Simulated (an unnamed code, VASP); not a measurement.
## Mn in VASP and in the unnamed code

```xyz
2
Lattice="3.6076 0.0000 0.0000 -1.8038 3.1243 0.0000 0.0000 0.0000 2.3629" Properties=species:S:1:pos:R:3 pbc="T T T"
Mn    0.0000    2.0829    0.0000
Mn    1.8038    1.0414    0.0000
```

Alike in both runs: functional PBEsol; k mesh 18 × 18 × 24; occupations gaussian, width 0.1 eV; no spin polarisation.

The unnamed code relaxed the structure, and its values are those at the end. VASP's run is a single point on that final structure, the one shown.

|  | VASP | unnamed code |
| --- | --- | --- |
| version | VASP 6.6.1 | unnamed code |
| potentials or method | VASP PAW PBE potentials, release 64 (Mn_pv) | scalar-relativistic, plane waves, PAW |
| plane-wave cutoff (eV) | 520 | 420 |
| valence electrons in the cell | 26 | 30 |

The unnamed code gave:

- gap on the k mesh at the Fermi level (eV): none
- pressure (GPa): 0.0

Problem. What did VASP give for the same quantities?

Solution. gap on the k mesh at the Fermi level (eV): none; pressure (GPa): 0.7.

A gap of «none» marks a metal or a gap that the smearing closes. With one functional, cell and mesh, what is left measures potentials, basis and numerics. The two sets of potentials don't hold the same shells in valence.

Caveats: the PAW data sets were made with another functional, which shifts forces and pressure a little (VASP); the run has no spin polarisation. Spin polarisation is off, so any magnetic state and its effect on volume and gap are missing.
